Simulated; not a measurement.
An input:

```yaml
crystal:
  lattice:
    - [2.9336707967, 0.0, 0.0]
    - [-1.4668353984, 2.5406334363, 0.0]
    - [0.0, 0.0, 4.6315684538]
  atoms:
    - { symbol: Ga, position: [0.3333333333, 0.6666666667, 0.25] }
    - { symbol: Ga, position: [0.6666666667, 0.3333333333, 0.75] }
hamiltonian:
  xc: lda
  pseudopotentials:
    kind: paw_fr
    paw:
      Ga: "pseudopotentials/Ga.paw"
basis:
  ecutwfc: 420
  fft_grid_basis: typed
kpoints:
  mp_grid: { grid: [12, 12, 7], shift: [0, 0, 0] }
magnetization:
  noncollinear: true
  spin_orbit: true
scf:
  occupations: { method: fermi_dirac, width: 0.1 }
output:
  write_density: true
  write_potential: true
  elf: true
  volumetric_format: npy
```

and its output:

```
Warning: the record states the generating functional pbe (its physics header spells it `PBE`), which answers neither for hamiltonian.xc's functional nor for the lda family's — results may be inconsistent (PPs are generated against a specific XC)
Engine: dft, x86_64-unknown-linux-gnu
Pseudopotentials: kind: paw_fr
Pseudopotential: Ga, paw_fr, valence charge 13, recommended cutoff 420 eV (normal) 
Functional definition: SPW92
  exchange = slater_x
  correlation = pw_c
non-collinear run that drives no moment, with spin-orbit: no starting moment large enough to seed its density (crystal.atoms[].spin), no starting occupations that ask for one, no magnetisation constraint and no magnetic field, so the semilocal B_xc is pinned to zero
Crystal: 2 atoms, lattice volume = 34.521 Å³
Basis set: ecut = 420 eV, 687 PW (Γ)
Bands: 34, of which v1, the nominal top of the filled ones, is band 26 counted from 1 (25 counted from 0)
Symmetry: 24 space group operations + 24 with time reversal
Magnetic group: BNS 194.264 (UNI 1494), of the structure as read, at distance tolerance 3.3e-5 Å
k-points: 76 of 1008
Projection manifold: j_resolved (fully-relativistic pseudo-atomic orbitals)
Non-local potential: Ga, projectors of the file, l = 0: 2, l = 1: 4, l = 2: 6, l = 3: 2
PAW form: soft (Blöchl's): semilocal exchange-correlation on the pseudo side does not see the compensation charge
PAW frozen core: Ga, regenerated for the run's functional, and the local potential with it (the file was generated under x = pbe(κ = 0.804, μ = 0.2195149727645171), c = pbe(β = 0.06672455060314922))
PAW one-centre angular grid: Ga, 590 points (default); XC on 64 Gauss nodes
Initial density: superposition of atomic densities (chi_scale 0.1, normalization cell)
Initial wavefunctions: pseudopotential atomic-orbital guess
Functional: x = slater, c = lda
SCF iter   1: F=—  HF=-7414.075241 eV  |F-HF|=—  |Δ(HF+E_count)|=         —  Δρ=2.00e-2  dr2=1.44e-1  dr2_m=0.00e0 (ungated)  ethr=3.10e-3  |M|=0.00e0 ∫|m|=0.00e0 μB  |m|>n=0.0e0 m-floor=0.0e0 τ_xc=0.0e0  β_m=0.30  ⟨swp⟩=6.5  Hψ=6094  notcnv=0  defer=16
SCF iter   2: F=—  HF=-7414.034647 eV  |F-HF|=—  |Δ(HF+E_count)|=   4.06e-2  Δρ=1.49e-2  dr2=7.86e-2  dr2_m=0.00e0 (ungated)  ethr=5.55e-4  |M|=0.00e0 ∫|m|=0.00e0 μB  |m|>n=0.0e0 m-floor=0.0e0 τ_xc=0.0e0  β_m=0.55  ⟨swp⟩=2.5  Hψ=2173  notcnv=0  defer=126
SCF iter   3: F=—  HF=-7414.002957 eV  |F-HF|=—  |Δ(HF+E_count)|=   3.17e-2  Δρ=3.96e-3  dr2=2.97e-3  dr2_m=0.00e0 (ungated)  ethr=3.02e-4  |M|=0.00e0 ∫|m|=0.00e0 μB  |m|>n=0.0e0 m-floor=0.0e0 τ_xc=0.0e0  β_m=0.63  ⟨swp⟩=2.0  Hψ=2429  notcnv=0  defer=126
SCF iter   4: F=—  HF=-7414.003409 eV  |F-HF|=—  |Δ(HF+E_count)|=   4.52e-4  Δρ=8.06e-4  dr2=7.69e-5  dr2_m=0.00e0 (ungated)  ethr=1.14e-5  |M|=0.00e0 ∫|m|=0.00e0 μB  |m|>n=0.0e0 m-floor=0.0e0 τ_xc=0.0e0  β_m=0.81  ⟨swp⟩=2.0  Hψ=2105  notcnv=0  defer=132
SCF iter   5: F=—  HF=-7414.003603 eV  |F-HF|=—  |Δ(HF+E_count)|=   1.94e-4  Δρ=4.82e-4  dr2=4.29e-5  dr2_m=0.00e0 (ungated)  ethr=2.96e-7  |M|=0.00e0 ∫|m|=0.00e0 μB  |m|>n=0.0e0 m-floor=0.0e0 τ_xc=0.0e0  β_m=0.67  ⟨swp⟩=2.0  Hψ=2218  notcnv=0  defer=132
SCF iter   6: F=—  HF=-7414.003581 eV  |F-HF|=—  |Δ(HF+E_count)|=   2.20e-5  Δρ=1.56e-5  dr2=2.70e-8  dr2_m=0.00e0 (ungated)  ethr=3.85e-10  |M|=0.00e0 ∫|m|=0.00e0 μB  |m|>n=0.0e0 m-floor=0.0e0 τ_xc=0.0e0  β_m=0.78  ⟨swp⟩=5.6  Hψ=6252  notcnv=0
SCF iter   7: F=-7414.003581 eV  HF=-7414.003581 eV  |F-HF|=1.43e-8  |Δ(HF+E_count)|=   2.09e-8  Δρ=7.47e-6  dr2=1.06e-8  dr2_m=0.00e0 (ungated)  ethr=1.04e-10  |M|=0.00e0 ∫|m|=0.00e0 μB  |m|>n=0.0e0 m-floor=0.0e0 τ_xc=0.0e0  ⟨swp⟩=3.0  Hψ=3240  notcnv=0
SCF 1 converged in 7 iterations: F = -7414.003581 eV  dr2 = 1.06e-8
SCF converged after 7 iterations
Magnetization: |M| = 0.0000 μB,  M = (+0.0000, +0.0000, +0.0000) μB
Absolute magnetization: 0.0000 μB (∫|m|)
  site 0: m = (+0.0000, +0.0000, +0.0000) μB, |m| = 0.0000 μB  (R = 1.18 Å)
  site 1: m = (+0.0000, +0.0000, +0.0000) μB, |m| = 0.0000 μB  (R = 1.18 Å)
Free energy (F): -7414.003581 eV
Harris-Foulkes:  -7414.003581 eV  (|F-HF|=1.43e-8)
Internal energy: -7413.980837 eV  (E = F + TS)
E sigma→0 (E₀):  -7413.992209 eV
Entropy (-TS):   -0.022744 eV (-11.372 meV/atom)
Fermi energy:    10.619619 eV
--- Per-component energies (eV) ---
  E_band       = -51.266219
  E_kinetic    = 232.128250
  E_local      = -3443.591334  (includes V_loc(G=0)·N_el)
  E_nonlocal   = 848.045102
  E_hartree    = 1623.405262
  E_xc         = -139.571832
  E_vxc        = -119.290118  (∫ρ·V_xc dr)
  E_paw        = -3818.689717  (= ΣΔE_a)
  E_vpaw       = -815.360010  (= ΣTr[D̂ρ^β])
  E_aug_tail   = -0.000278  (compensation charges beyond the density's cutoff)
  E_ewald      = -2719.174067
  E_core_change = 3.467778  (= ΣΔE_core)
  E_smearing   = -0.022744  (= −TS)
  E_closure    = 0.000000  (closes the sum)
  Σ components = -7414.003581   (vs F -7414.003581, Δ=0.00e0)
--- Band table (eV; the first three rows and the last of 76) ---
  k-point 0: bands = ["-4.6629", "-4.6629", "-4.6505", "-4.6505", "-4.6504", "-4.6504", "-4.6470", "-4.6470", "-4.2246", "-4.2246", "-4.1985", "-4.1985", "-4.1918", "-4.1918", "-4.1695", "-4.1695", "-4.1341", "-4.1341", "-4.0099", "-4.0099", "-1.1425", "-1.1425", "5.9739", "5.9739", "6.4106", "6.4106", "20.2533", "20.2533", "20.4939", "20.4939", "22.4285", "22.4285", "22.6360", "22.6360"]
  k-point 1: bands = ["-4.6592", "-4.6592", "-4.6545", "-4.6545", "-4.6486", "-4.6486", "-4.6460", "-4.6460", "-4.2358", "-4.2358", "-4.2065", "-4.2065", "-4.1814", "-4.1814", "-4.1600", "-4.1600", "-4.1250", "-4.1250", "-4.0164", "-4.0164", "-0.9969", "-0.9969", "4.2372", "4.2372", "8.4282", "8.4282", "20.3811", "20.3811", "20.6246", "20.6246", "22.3725", "22.3725", "22.6391", "22.6391"]
  k-point 2: bands = ["-4.6587", "-4.6587", "-4.6507", "-4.6507", "-4.6488", "-4.6488", "-4.6444", "-4.6444", "-4.2480", "-4.2480", "-4.2310", "-4.2310", "-4.1547", "-4.1547", "-4.1344", "-4.1344", "-4.1154", "-4.1154", "-4.0352", "-4.0352", "-0.5560", "-0.5560", "2.5896", "2.5896", "10.9156", "10.9156", "19.7508", "19.7508", "20.7492", "20.7492", "21.0013", "21.0013", "22.3066", "22.3066"]
  k-point 75: bands = ["-4.6707", "-4.6707", "-4.6549", "-4.6549", "-4.6140", "-4.6140", "-4.5968", "-4.5968", "-4.2503", "-4.2503", "-4.1844", "-4.1844", "-4.1447", "-4.1447", "-4.1124", "-4.1124", "-4.0750", "-4.0750", "-4.0291", "-4.0291", "7.6866", "7.6866", "7.7054", "7.7054", "8.8909", "8.8909", "8.9468", "8.9468", "9.3559", "9.3559", "10.3828", "10.3828", "20.0440", "20.0440"]
```

Launched by

```sh
dft run input.yaml --threads 2 --pin off --max-ram 5120MiB --backend cpu --events-out ev --progress --plain --runs-dir out
```

On 2 threads of Intel(R) Xeon(R) Platinum 8375C CPU @ 2.90GHz (Ice Lake) (shared host) this took about 9.3 s of wall time and 18 s of CPU time.
